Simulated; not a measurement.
Input and command of a plane-wave DFT calculation:

```yaml
crystal:
  lattice:
    - [4.952723873, 0.0, 0.0]
    - [0.0, 4.952723873, 0.0]
    - [0.0, 0.0, 4.952723873]
  atoms:
    - { symbol: Nb, position: [0.0, 0.0, 0.0] }
    - { symbol: Nb, position: [0.5, 0.5, 0.5] }
    - { symbol: Pd, position: [0.0, 0.5, 0.25] }
    - { symbol: Pd, position: [0.0, 0.5, 0.75] }
    - { symbol: Pd, position: [0.25, 0.0, 0.5] }
    - { symbol: Pd, position: [0.75, 0.0, 0.5] }
    - { symbol: Pd, position: [0.5, 0.75, 0.0] }
    - { symbol: Pd, position: [0.5, 0.25, 0.0] }
basis:
  ecutwfc: 420
kpoints:
  mp_grid: { grid: [4, 4, 4] }
hamiltonian:
  xc: pbe
scf:
  occupations: { method: gaussian, width: 0.1 }
  lower_state_search: "off"
output:
  forces: true
  stress: true
  eigenvalues: true
relax:
  adjacent_minimum: "off"
  f_tol: 0.04
  max_steps: 70
  cell: { stress_tol: 0.4 }
```

```bash
dft run input.yaml --threads 1 --pin off --max-ram 2560MiB --backend cpu --events-out ev --progress --plain --runs-dir out
```

Processor: Arm Neoverse V2, 1 thread, on a host shared with other jobs.

Problem. How long does it run, and how much memory does it take?

Solution. About 29 s on 1 thread of Arm Neoverse V2 (shared host), peak memory 0.42 GiB. It solves 81 bands at 10 k points (the mesh reduced by the symmetry that the task leaves, which can be less than the crystal's) with about 2517 plane waves (on the last cell), in 33 SCF iterations over 5 ionic steps.
